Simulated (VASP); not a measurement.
**VASP 6.6.1 run: Mg$_{2}$Sn**

INCAR

```
ADDGRID = .TRUE.
LWAVE = .FALSE.
IBRION = -1
NBANDS = 16
ENCUT = 520
ISMEAR = -1
ISIF = 2
NSW = 0
NELM = 91
LASPH = .TRUE.
PREC = Accurate
LREAL = .FALSE.
LCHARG = .FALSE.
SIGMA = 0.02
GGA = PE
EDIFF = 1E-7
```

KPOINTS

```
KPOINTS created by Atomic Simulation Environment
0
Gamma
6 6 6
0 0 0
```

POSCAR

```
Sn Mg
 1.0000000000000000
     0.0000000000000000    3.3799352820999999    3.2447378707999999
     3.3799352820999999    0.0000000000000000    3.2447378707999999
     3.3799352820999999    3.3799352820999999    0.0000000000000000
 Sn  Mg
   1   2
Cartesian
  0.0000000000000000  0.0000000000000000  0.0000000000000000
  1.6899676410499997  1.6899676410499997  1.6223689353999999
  5.0699029231499990  5.0699029231499990  4.8671068061999998
```

The recommended PBE PAW datasets give the neutral cell 18 valence electrons.

Command

```
mpirun -np 1 vasp_std
```

OSZICAR

```
N       E                     dE             d eps       ncg     rms          rms(c)
DAV:   1     0.938277080692E+02    0.93828E+02   -0.83173E+03   968   0.119E+03
DAV:   2     0.465439525935E-01   -0.93781E+02   -0.91369E+02  1008   0.302E+02
DAV:   3    -0.744769354633E+01   -0.74942E+01   -0.74655E+01  1232   0.745E+01
DAV:   4    -0.763832149092E+01   -0.19063E+00   -0.19060E+00  1192   0.129E+01
DAV:   5    -0.764564144017E+01   -0.73199E-02   -0.73199E-02  1440   0.224E+00    0.334E+00
DAV:   6    -0.741521994904E+01    0.23042E+00   -0.19811E-01  1224   0.180E+00    0.187E+00
DAV:   7    -0.735103959827E+01    0.64180E-01   -0.18533E-01  1160   0.263E+00    0.470E-01
DAV:   8    -0.735263728679E+01   -0.15977E-02   -0.14960E-02  1248   0.137E+00    0.196E-01
DAV:   9    -0.735286969042E+01   -0.23240E-03   -0.85919E-04  1168   0.349E-01    0.434E-02
DAV:  10    -0.735289562712E+01   -0.25937E-04   -0.87443E-05  1096   0.540E-02    0.115E-02
DAV:  11    -0.735290324855E+01   -0.76214E-05   -0.16392E-05  1088   0.290E-02    0.406E-03
DAV:  12    -0.735290445073E+01   -0.12022E-05   -0.27745E-06  1216   0.182E-02    0.148E-03
DAV:  13    -0.735290416287E+01    0.28786E-06   -0.54102E-07  1104   0.921E-03    0.923E-04
DAV:  14    -0.735290420617E+01   -0.43306E-07   -0.18512E-08   712   0.138E-03
   1 F= -.73529042E+01 E0= -.73526483E+01  d E =-.511870E-03
```

From OUTCAR

```
k-points           NKPTS =     30   k-points in BZ     NKDIM =     30   number of bands    NBANDS=     16

   NELECT =      18.0000    total number of electrons

   dimension x,y,z NGX =    36 NGY =   36 NGZ =   36
   dimension x,y,z NGXF=    72 NGYF=   72 NGZF=   72

  energy-cutoff  :      520.00
  volume of cell :       74.14
      direct lattice vectors                 reciprocal lattice vectors
     0.000000000  3.379935282  3.244737871    -0.147931827  0.147931827  0.154095653
     3.379935282  0.000000000  3.244737871     0.147931827 -0.147931827  0.154095653
     3.379935282  3.379935282  0.000000000     0.147931827  0.147931827 -0.154095653

 k-points in reciprocal lattice and weights: KPOINTS created by Atomic Simulation Env
   0.00000000  0.00000000  0.00000000       0.005
   0.16666667  0.00000000  0.00000000       0.037
   0.33333333  0.00000000  0.00000000       0.037
   0.50000000  0.00000000  0.00000000       0.019
   0.16666667  0.16666667  0.00000000       0.009
   0.33333333  0.16666667  0.00000000       0.037
   0.50000000  0.16666667  0.00000000       0.037
  -0.33333333  0.16666667  0.00000000       0.037
   ...

 E-fermi :   4.5522

 k-point     1 :       0.0000    0.0000    0.0000
  band No.  band energies     occupation
      1     -16.3958      2.00000
      2     -16.3887      2.00000
      3     -16.3887      2.00000
      4     -16.3523      2.00000
      5     -16.3437      2.00000
      6      -4.7150      2.00000
      7       4.5326      1.45278
      8       4.5326      1.45276
      9       4.7022      0.00110
     10       6.2248      0.00000
     11       6.6422      0.00000
     12       6.8692      0.00000
     13       6.8692      0.00000
     14       8.8943      0.00000
     15       9.8600      0.00000
     16      10.2633      0.00000

 k-point     2 :       0.1667    0.0000    0.0000
  band No.  band energies     occupation
      1     -16.3953      2.00000
      2     -16.3881      2.00000
      3     -16.3876      2.00000
      4     -16.3520      2.00000
      5     -16.3437      2.00000
      6      -4.4817      2.00000
      7       2.7069      2.00000
      8       4.1999      2.00000
      9       4.3596      1.99987
     10       6.0711      0.00000
     11       7.2004      0.00000
     12       7.2551      0.00000
     13       8.2195      0.00000
     14       8.9165      0.00000
     15       9.0941      0.00000
     16       9.7675      0.00000

 k-point     3 :       0.3333    0.0000    0.0000
  band No.  band energies     occupation
      1     -16.3944      2.00000
      2     -16.3868      2.00000
      3     -16.3857      2.00000
      4     -16.3513      2.00000
      5     -16.3436      2.00000
      6      -3.8606      2.00000
      7       0.6174      2.00000
      8       3.7624      2.00000
      9       3.9949      2.00000
     10       5.5372      0.00000
     11       6.9640      0.00000
     12       7.2216      0.00000
     13       8.9400      0.00000
     14       9.7563      0.00000
     15      10.0167      0.00000
     16      10.5237      0.00000

 ...

  Total        1.0350671      1.0350671      1.9275557      0.0000000     -0.0000000     -0.0000000
  in kB       22.3693169     22.3693169     41.6573027      0.0000000     -0.0000000     -0.0000000
  external PRESSURE =      28.7986455 kB  Pullay stress =       0.0000000 kB

 POSITION                                       TOTAL-FORCE (eV/Angst)
 -----------------------------------------------------------------------------------
      0.00000      0.00000      0.00000         0.000000     -0.000000     -0.000000
      1.68997      1.68997      1.62237        -0.000000     -0.000000      0.000000
      5.06990      5.06990      4.86711         0.000000      0.000000      0.000000
 -----------------------------------------------------------------------------------
    total drift:                               -0.000000      0.000000      0.000000

  FREE ENERGIE OF THE ION-ELECTRON SYSTEM (eV)
  ---------------------------------------------------
  free  energy   TOTEN  =        -7.3529042062 eV

  energy  without entropy=       -7.3523923358  energy(sigma->0) =       -7.35264827
```

It converged. Results: gap between bands v and c on the k mesh -0.48 eV (bands overlap: a metal); least direct gap on the k mesh 1.49 eV; pressure 2.9 GPa. Band v is the last that the valence electrons fill when counted band by band, and c is the next.

On sound settings PBE gives a gap of -0.48 eV on its mesh and a pressure of 2.9 GPa for the intended cell.

The run took about 43 s on one core of a shared host (Intel Xeon Platinum 8488C) and held 0.33 GiB at most.
